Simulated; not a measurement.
## Two states of MnV

```
Mn V
1.0
     2.90032    0.00000    0.00000
     0.04442   -2.96403    0.00000
     0.00000    0.00000   18.55813
Mn V
1 1
Direct
  0.01443 0.00787 0.45802
  0.53478 0.45643 0.54198
```

Level: r2SCAN, with U_eff = 2.51 eV on Mn d, U_eff = 3.01 eV on V d (all-electron-ortho-atomic projectors), dipole correction along c with an applied field of 0.159 V/Å; 500 eV; 6×6×1 (shifted by 0.5, 0, 0 steps) mesh; fermi-dirac occupations (width 0.1 eV); the program, fixed geometry.

State A: no moments (no spin polarisation). State B: Mn1 down, V2 up (collinear spin).

**Question.** Compare the two self-consistent states.

**Answer.** State B is lower by 2831.9 meV an atom at zero smearing; in free energy at this smearing B lies -2817.3 meV an atom from A.

| state | free energy (meV/atom) | largest moment in a small sphere (μB) | net moment (μB/cell) | gap on mesh (eV) | pressure (GPa) | largest force (eV/Å) |
| --- | --- | --- | --- | --- | --- | --- |
| A | 2817.3 | 0.00 | 0.00 | metal | -2.3 | 1.03 |
| B | 0.0 | 4.04 | 0.49 | metal | 2.0 | 1.05 |

Origin: a slab in vacuum, so it need not be a known compound. Caveats: the exchange-correlation potential is rough where the density is thin; the k mesh is coarse if the cell is a metal; stress is the mean over slab and vacuum.

Run times: of two timed runs behind this (inputs of 2 atoms), the shorter took 98 s of wall time and the longer 5.3 min, on one thread (processor not recorded). The program was a development build.
